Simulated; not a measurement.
**Zn₂Pb: rattling a relaxed structure**

The calculation used an electronic-structure code, DFT PBE, scalar-relativistic, plane waves, PAW. Cutoff 420 eV; k points 8×8×8 on the computed 6-atom cell (Γ-centred); Gaussian smearing, width 0.10 eV; no spin polarisation.

The cell below (6 atoms, Fd-3m (No. 227)) is relaxed within its symmetry. It is a trial structure, and others of Zn₂Pb can lie lower.

```yaml
crystal:
  lattice:
    - [0.00000, 3.98210, 3.98210]
    - [3.98210, 0.00000, 3.98210]
    - [3.98210, 3.98210, 0.00000]
  atoms:
    - { symbol: Zn, position: [0.62500, 0.62500, 0.62500] }
    - { symbol: Zn, position: [0.12500, 0.62500, 0.62500] }
    - { symbol: Zn, position: [0.62500, 0.62500, 0.12500] }
    - { symbol: Zn, position: [0.62500, 0.12500, 0.62500] }
    - { symbol: Pb, position: [0.00000, 0.00000, 0.00000] }
    - { symbol: Pb, position: [0.25000, 0.25000, 0.25000] }
```

For the test it was strained at random by about 1.5 %, the atoms were moved at random (σ = 0.15 Å), and all was relaxed without symmetry on a coarse k mesh with 0.1 eV smearing.

For metals, differences of a few meV/atom aren't resolved. Spin–orbit coupling is left out.

**Question.** Is the structure stable against such a distortion?

**Answer.** It returns to Fd-3m (No. 227), within 1 meV/atom of the start's energy. So it is a local minimum, stable against the distortions that fit this cell and this draw; softer or longer ones aren't excluded.

Cost: 3 runs of about 5.8 core-minutes in all, on Arm Neoverse V2 (shared hosts).